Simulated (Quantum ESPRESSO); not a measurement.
# GaAs (P4/mmm) in Quantum ESPRESSO: reference runs

How does GaAs come out in PBE? The cell is run as given and disturbed.

All numbers are computed with Quantum ESPRESSO 7.5; they aren't measurements. Logs are shortened: lines on timing, memory, paths and dates and some standing lists are left out, and cuts for length are marked.

### Step 1. The crystal as given

The structure is tetragonal, space group P4/mmm (No. 123). Conventional cell: a = 3.810 Å, b = 3.810 Å, c = 2.739 Å, α = 90.00°, β = 90.00°, γ = 90.00°. Ga (site symmetry 4/mmm) is surrounded by 4 As at 2.69 Å and 2 Ga at 2.74 Å. As (site symmetry 4/mmm) has 4 Ga at 2.69 Å and 2 As at 2.74 Å as nearest neighbours.

The cell was built by a generator and needn't be a form met in nature.

### Step 2. Single point, PBE

The input, pw.in:

```
&CONTROL
  calculation = 'scf'
  prefix = 'pwscf'
  outdir = './tmp'
  pseudo_dir = './pseudo'
  tprnfor = .true.
  tstress = .true.
  disk_io = 'low'
/
&SYSTEM
  ibrav = 0
  celldm(1) = 8
  nat = 2
  ntyp = 2
  ecutwfc = 70
  ecutrho = 560
  nbnd = 15
  occupations = 'smearing'
  smearing = 'fd'
  degauss = 0.00367493
/
&ELECTRONS
  conv_thr = 4d-10
  electron_maxstep = 120
  mixing_beta = 0.5
/
ATOMIC_SPECIES
Ga    69.7230 Ga.pbe-dn-kjpaw_psl.1.0.0.UPF
As    74.9216 As.pbe-n-rrkjus_psl.0.2.UPF
CELL_PARAMETERS alat
  0.9000151370602   0.0000000000000   0.0000000000000
  0.0000000000000   0.9000151370602   0.0000000000000
  0.0000000000000   0.0000000000000   0.6469737224998
ATOMIC_POSITIONS crystal
Ga     0.5000000000    0.5000000000    0.5000000000
As     0.0000000000    0.0000000000    0.5000000000
K_POINTS automatic
7 7 10 0 0 0
```

The input, pp_density.in:

```
&INPUTPP
  prefix = 'pwscf'
  outdir = './tmp'
  filplot = 'density.dat'
  plot_num = 0
/
&PLOT
  nfile = 1
  filepp(1) = 'density.dat'
  iflag = 3
  output_format = 6
  fileout = 'density.cube'
/
```

The input, pp_potential.in:

```
&INPUTPP
  prefix = 'pwscf'
  outdir = './tmp'
  filplot = 'potential.dat'
  plot_num = 11
/
&PLOT
  nfile = 1
  filepp(1) = 'potential.dat'
  iflag = 3
  output_format = 6
  fileout = 'potential.cube'
/
```

Potentials or basis: SSSP 1.3 efficiency PBE.

Launch:

```sh
OMP_NUM_THREADS=1 pw.x -in pw.in > pw.out
OMP_NUM_THREADS=1 pp.x -in pp_density.in > pp_density.out
OMP_NUM_THREADS=1 pp.x -in pp_potential.in > pp_potential.out
```

pw.out:

```text
This program is part of the open-source Quantum ESPRESSO suite
     for quantum simulation of materials; please cite
         "P. Giannozzi et al., J. Phys.:Condens. Matter 21 395502 (2009);
         "P. Giannozzi et al., J. Phys.:Condens. Matter 29 465901 (2017);
         "P. Giannozzi et al., J. Chem. Phys. 152 154105 (2020);
     in publications or presentations arising from this work. More details at

     file Ga.pbe-dn-kjpaw_psl.1.0.0.UPF: wavefunction(s)  4S renormalized
     Message from routine setup:
     using ibrav=0 with symmetry is DISCOURAGED, use correct ibrav instead

     G-vector sticks info
     --------------------
     sticks:   dense  smooth     PW     G-vecs:    dense   smooth      PW
     Sum        2313    1153    349                60047    21235    3483

     Using Slab Decomposition

     bravais-lattice index     =            0
     lattice parameter (alat)  =       8.0000  a.u.
     unit-cell volume          =     268.3220 (a.u.)^3
     number of atoms/cell      =            2
     number of atomic types    =            2
     number of electrons       =        18.00
     number of Kohn-Sham states=           15
     kinetic-energy cutoff     =      70.0000  Ry
     charge density cutoff     =     560.0000  Ry
     scf convergence threshold =      4.0E-10
     mixing beta               =       0.5000
     number of iterations used =            8  plain     mixing
     Exchange-correlation= PBE
                           (   1   4   3   4   0   0   0)

     celldm(1)=   8.000000  celldm(2)=   0.000000  celldm(3)=   0.000000
     celldm(4)=   0.000000  celldm(5)=   0.000000  celldm(6)=   0.000000

     crystal axes: (cart. coord. in units of alat)
               a(1) = (   0.900015   0.000000   0.000000 )
               a(2) = (   0.000000   0.900015   0.000000 )
               a(3) = (   0.000000   0.000000   0.646974 )

     reciprocal axes: (cart. coord. in units 2 pi/alat)
               b(1) = (  1.111092  0.000000  0.000000 )
               b(2) = (  0.000000  1.111092  0.000000 )
               b(3) = (  0.000000  0.000000  1.545658 )

     PseudoPot. # 1 for Ga read from file:
     Ga.pbe-dn-kjpaw_psl.1.0.0.UPF
     Pseudo is Projector augmented-wave + core cor, Zval = 13.0
     Generated using "atomic" code by A. Dal Corso  v.5.1
     Shape of augmentation charge: PSQ
     Using radial grid of 1205 points,  6 beta functions with:
                l(1) =   0
                l(2) =   0
                l(3) =   1
                l(4) =   1
                l(5) =   2
                l(6) =   2
     Q(r) pseudized with 0 coefficients

     PseudoPot. # 2 for As read from file:
     As.pbe-n-rrkjus_psl.0.2.UPF
     Pseudo is Ultrasoft + core correction, Zval =  5.0
     Generated using "atomic" code by A. Dal Corso  v.5.0.99 svn rev. 10869
     Using radial grid of 1209 points,  4 beta functions with:
                l(1) =   0
                l(2) =   0
                l(3) =   1
                l(4) =   1
     Q(r) pseudized with 0 coefficients

     atomic species   valence    mass     pseudopotential
     Ga               13.00    69.72300     Ga( 1.00)
     As                5.00    74.92160     As( 1.00)

     16 Sym. Ops., with inversion, found

   Cartesian axes

     site n.     atom                  positions (alat units)
         1        Ga     tau(   1) = (   0.4500076   0.4500076   0.3234869  )
         2        As     tau(   2) = (   0.0000000   0.0000000   0.3234869  )

     number of k points=    60  Fermi-Dirac smearing, width (Ry)=  0.0037
                       cart. coord. in units 2pi/alat
        k(    1) = (   0.0000000   0.0000000   0.0000000), wk =   0.0040816
        k(    2) = (   0.0000000   0.0000000   0.1545658), wk =   0.0081633
        k(    3) = (   0.0000000   0.0000000   0.3091316), wk =   0.0081633
        k(    4) = (   0.0000000   0.0000000   0.4636973), wk =   0.0081633
        k(    5) = (   0.0000000   0.0000000   0.6182631), wk =   0.0081633
        k(    6) = (   0.0000000   0.0000000  -0.7728289), wk =   0.0040816
[... 52 lines left out ...]
        k(   59) = (   0.4761825   0.4761825   0.6182631), wk =   0.0326531
        k(   60) = (   0.4761825   0.4761825  -0.7728289), wk =   0.0163265

     Dense  grid:    60047 G-vectors     FFT dimensions: (  60,  60,  40)

     Smooth grid:    21235 G-vectors     FFT dimensions: (  40,  40,  27)

     Initial potential from superposition of free atoms

     starting charge      17.9968, renormalised to      18.0000
     Starting wfcs are   13 randomized atomic wfcs +    2 random wfcs

     Self-consistent Calculation

     iteration #  1     ecut=    70.00 Ry     beta= 0.50
     Davidson diagonalization with overlap
     ethr =  1.00E-02,  avg # of iterations =  5.8

     Threshold (ethr) on eigenvalues was too large:
     Diagonalizing with lowered threshold

     Davidson diagonalization with overlap
     ethr =  6.56E-05,  avg # of iterations = 10.2

     total energy              =    -296.11763789 Ry
     estimated scf accuracy    <       0.01175634 Ry

     iteration #  2     ecut=    70.00 Ry     beta= 0.50
     Davidson diagonalization with overlap
     ethr =  6.53E-05,  avg # of iterations =  2.2
[... 18 lines left out ...]
     iteration #  5     ecut=    70.00 Ry     beta= 0.50
     Davidson diagonalization with overlap
     ethr =  5.80E-06,  avg # of iterations =  1.9

     total energy              =    -296.12089314 Ry
     estimated scf accuracy    <       0.00007060 Ry

     iteration #  6     ecut=    70.00 Ry     beta= 0.50
     Davidson diagonalization with overlap
     c_bands:  1 eigenvalues not converged
     ethr =  3.92E-07,  avg # of iterations =  5.4

     total energy              =    -296.12095593 Ry
     estimated scf accuracy    <       0.00001036 Ry

     iteration #  7     ecut=    70.00 Ry     beta= 0.50
     Davidson diagonalization with overlap
     c_bands:  1 eigenvalues not converged
     ethr =  5.76E-08,  avg # of iterations =  3.9

     total energy              =    -296.12095886 Ry
     estimated scf accuracy    <       0.00000017 Ry

     iteration #  8     ecut=    70.00 Ry     beta= 0.50
     Davidson diagonalization with overlap
     ethr =  9.29E-10,  avg # of iterations =  7.8

     total energy              =    -296.12095964 Ry
     estimated scf accuracy    <       0.00000092 Ry
[... 40 lines left out ...]
     total energy              =    -296.12095965 Ry
     estimated scf accuracy    <          7.9E-10 Ry

     iteration # 15     ecut=    70.00 Ry     beta= 0.50
     Davidson diagonalization with overlap
     ethr =  4.41E-12,  avg # of iterations =  2.0

     End of self-consistent calculation

          k = 0.0000 0.0000 0.0000 (  2649 PWs)   bands (ev):

    -6.5946  -6.3445  -6.3397  -6.2200  -6.2200  -4.9255   4.1026   5.7656
     5.7656  11.9632  13.6087  15.6878  15.6878  18.2423  18.8422

          k = 0.0000 0.0000 0.1546 (  2657 PWs)   bands (ev):

    -6.5601  -6.3416  -6.3375  -6.2366  -6.2366  -4.7378   4.2867   5.9374
     5.9374  11.6363  12.1463  15.8689  15.8689  19.0118  19.1042
[... 283 lines left out ...]
    -6.4163  -6.3891  -6.3888  -6.2684  -6.1867  -0.4750   4.3829   5.3193
     5.3305   6.3558   9.3283  12.7286  13.1876  19.4860  20.1806

          k = 0.4762 0.4762-0.7728 (  2660 PWs)   bands (ev):

    -6.4070  -6.4059  -6.4054  -6.2666  -6.1495   0.0988   4.3593   5.1988
     5.7682   7.2741   7.6479  11.9177  12.3376  19.9073  20.5433

     the Fermi energy is     8.4335 ev

!    total energy              =    -296.12095965 Ry
     estimated scf accuracy    <          2.7E-10 Ry
     smearing contrib. (-TS)   =      -0.00046312 Ry
     internal energy E=F+TS    =    -296.12049653 Ry

     The total energy is F=E-TS. E is the sum of the following terms:
     one-electron contribution =    -109.58477273 Ry
     hartree contribution      =      71.07692692 Ry
     xc contribution           =     -47.31529907 Ry
     ewald contribution        =     -99.14427674 Ry
     one-center paw contrib.   =    -111.15307490 Ry

     convergence has been achieved in  15 iterations

     Forces acting on atoms (cartesian axes, Ry/au):

     atom    1 type  1   force =     0.00000000    0.00000000    0.00000000
     atom    2 type  2   force =     0.00000000    0.00000000    0.00000000

     Total force =     0.000000     Total SCF correction =     0.000000

     Computing stress (Cartesian axis) and pressure

          total   stress  (Ry/bohr**3)                   (kbar)     P=        0.79
   0.00010893   0.00000000   0.00000000           16.02        0.00        0.00
   0.00000000   0.00010893   0.00000000            0.00       16.02        0.00
   0.00000000   0.00000000  -0.00020174            0.00        0.00      -29.68

=------------------------------------------------------------------------------=
   JOB DONE.
=------------------------------------------------------------------------------=
```

pp_potential.out:

```text
This program is part of the open-source Quantum ESPRESSO suite
     for quantum simulation of materials; please cite
         "P. Giannozzi et al., J. Phys.:Condens. Matter 21 395502 (2009);
         "P. Giannozzi et al., J. Phys.:Condens. Matter 29 465901 (2017);
         "P. Giannozzi et al., J. Chem. Phys. 152 154105 (2020);
     in publications or presentations arising from this work. More details at

     file Ga.pbe-dn-kjpaw_psl.1.0.0.UPF: wavefunction(s)  4S renormalized

     IMPORTANT: XC functional enforced from input :
     Exchange-correlation= PBE
                           (   1   4   3   4   0   0   0)
     Any further DFT definition will be discarded
     Please, verify this is what you really want

     G-vector sticks info
     --------------------
     sticks:   dense  smooth     PW     G-vecs:    dense   smooth      PW
     Sum        2313    1153    349                60047    21235    3483

     Using Slab Decomposition

     Calling punch_plot, plot_num =  11
     Writing data to file  potential.dat
     Reading data from file  potential.dat

     Writing data to be plotted to file potential.cube
     Plot Type: 3D                     Output format: Gaussian cube

=------------------------------------------------------------------------------=
   JOB DONE.
=------------------------------------------------------------------------------=
```

Run time: 76 s. Hardware: 1 thread of Arm Neoverse V1, shared host; peak memory 0.28 GiB.

What came out:

* Free energy: -4028.9309 eV
* Pressure: 0.1 GPa
* Band gap on the k mesh: none (metal or under the smearing width)

Stress tensor (GPa, compression positive):
```
 1.60  0.00  0.00
 0.00  1.60  0.00
 0.00  0.00 -2.97
```

Levels at points of the mesh, in eV from the Fermi level:
```tsv
k point	band 6	band 7	band 8	band 9	band 10	band 11	band 12	band 13
(0.00, 0.00, 0.00)	-13.36	-4.33	-2.67	-2.67	3.53	5.18	7.25	7.25
(0.00, 0.00, -0.50)	-10.05	-5.83	-0.13	-0.13	0.23	0.93	7.08	7.08
```

### Step 3. Single point, PBE (atoms moved at random, drawn with an rms of 0.05 Å)

The input, pw.in:

```
&CONTROL
  calculation = 'scf'
  prefix = 'pwscf'
  outdir = './tmp'
  pseudo_dir = './pseudo'
  tprnfor = .true.
  tstress = .true.
  disk_io = 'nowf'
/
&SYSTEM
  ibrav = 0
  nat = 2
  ntyp = 2
  ecutwfc = 70
  ecutrho = 560
  nbnd = 15
  occupations = 'smearing'
  smearing = 'fd'
  degauss = 0.00367493
/
&ELECTRONS
  conv_thr = 4d-10
  electron_maxstep = 120
  mixing_beta = 0.5
/
ATOMIC_SPECIES
Ga    69.7230 Ga.pbe-dn-kjpaw_psl.1.0.0.UPF
As    74.9216 As.pbe-n-rrkjus_psl.0.2.UPF
CELL_PARAMETERS angstrom
   3.8101400000    0.0000000000    0.0000000000
   0.0000000000    3.8101400000    0.0000000000
   0.0000000000    0.0000000000    2.7389100000
ATOMIC_POSITIONS crystal
Ga     0.4896340000    0.4963800000    0.4983840000
As     0.0052990000    0.0031010000    0.5035740000
K_POINTS automatic
7 7 10 0 0 0
```

Potentials or basis: SSSP 1.3 efficiency PBE.

Launch:

```sh
OMP_NUM_THREADS=1 pw.x -in pw.in > pw.out
```

pw.out:

```text
This program is part of the open-source Quantum ESPRESSO suite
     for quantum simulation of materials; please cite
         "P. Giannozzi et al., J. Phys.:Condens. Matter 21 395502 (2009);
         "P. Giannozzi et al., J. Phys.:Condens. Matter 29 465901 (2017);
         "P. Giannozzi et al., J. Chem. Phys. 152 154105 (2020);
     in publications or presentations arising from this work. More details at

     file Ga.pbe-dn-kjpaw_psl.1.0.0.UPF: wavefunction(s)  4S renormalized

     G-vector sticks info
     --------------------
     sticks:   dense  smooth     PW     G-vecs:    dense   smooth      PW
     Sum        2313    1153    349                60047    21235    3483

     Using Slab Decomposition

     bravais-lattice index     =            0
     lattice parameter (alat)  =       7.2001  a.u.
     unit-cell volume          =     268.3220 (a.u.)^3
     number of atoms/cell      =            2
     number of atomic types    =            2
     number of electrons       =        18.00
     number of Kohn-Sham states=           15
     kinetic-energy cutoff     =      70.0000  Ry
     charge density cutoff     =     560.0000  Ry
     scf convergence threshold =      4.0E-10
     mixing beta               =       0.5000
     number of iterations used =            8  plain     mixing
     Exchange-correlation= PBE
                           (   1   4   3   4   0   0   0)

     celldm(1)=   7.200121  celldm(2)=   0.000000  celldm(3)=   0.000000
     celldm(4)=   0.000000  celldm(5)=   0.000000  celldm(6)=   0.000000

     crystal axes: (cart. coord. in units of alat)
               a(1) = (   1.000000   0.000000   0.000000 )
               a(2) = (   0.000000   1.000000   0.000000 )
[... 43 lines left out ...]

     number of k points=   246  Fermi-Dirac smearing, width (Ry)=  0.0037

     Number of k-points >= 100: set verbosity='high' to print them.

     Dense  grid:    60047 G-vectors     FFT dimensions: (  60,  60,  40)

     Smooth grid:    21235 G-vectors     FFT dimensions: (  40,  40,  27)

     Initial potential from superposition of free atoms

     starting charge      17.9968, renormalised to      18.0000
     Starting wfcs are   13 randomized atomic wfcs +    2 random wfcs

     Self-consistent Calculation

     iteration #  1     ecut=    70.00 Ry     beta= 0.50
     Davidson diagonalization with overlap
     ethr =  1.00E-02,  avg # of iterations =  5.8

     Threshold (ethr) on eigenvalues was too large:
     Diagonalizing with lowered threshold

     Davidson diagonalization with overlap
     ethr =  7.20E-05,  avg # of iterations =  9.7

     total energy              =    -296.11678861 Ry
     estimated scf accuracy    <       0.01316896 Ry
[... 72 lines left out ...]
     iteration # 11     ecut=    70.00 Ry     beta= 0.50
     Davidson diagonalization with overlap
     ethr =  1.04E-10,  avg # of iterations =  4.1

     End of self-consistent calculation

     Number of k-points >= 100: set verbosity='high' to print the bands.

     the Fermi energy is     8.4332 ev

!    total energy              =    -296.12049645 Ry
     estimated scf accuracy    <          3.4E-10 Ry
     smearing contrib. (-TS)   =      -0.00046269 Ry
     internal energy E=F+TS    =    -296.12003376 Ry

     The total energy is F=E-TS. E is the sum of the following terms:
     one-electron contribution =    -109.63007124 Ry
     hartree contribution      =      71.10017671 Ry
     xc contribution           =     -47.31669390 Ry
     ewald contribution        =     -99.11926806 Ry
     one-center paw contrib.   =    -111.15417728 Ry

     convergence has been achieved in  11 iterations

     Forces acting on atoms (cartesian axes, Ry/au):

     atom    1 type  1   force =     0.00689912    0.00299741    0.00032430
     atom    2 type  2   force =    -0.00689912   -0.00299741   -0.00032430

     Total force =     0.010648     Total SCF correction =     0.000088

     Computing stress (Cartesian axis) and pressure

          total   stress  (Ry/bohr**3)                   (kbar)     P=        2.18
   0.00011964   0.00001384  -0.00000042           17.60        2.04       -0.06
   0.00001384   0.00012169  -0.00000019            2.04       17.90       -0.03
  -0.00000042  -0.00000019  -0.00019697           -0.06       -0.03      -28.98

=------------------------------------------------------------------------------=
   JOB DONE.
=------------------------------------------------------------------------------=
```

Wall time 3.4 min (1 thread of Arm Neoverse V1, shared host); peak memory 0.38 GiB.

Results:

* Free energy: -4028.9246 eV
* Pressure: 0.2 GPa
* Largest force: 0.194 eV/Å
* Band gap on the k mesh: none (metal or under the smearing width)

Forces on the atoms (eV/Å):
```
Ga   0.177  0.077  0.008
As  -0.177 -0.077 -0.008
```
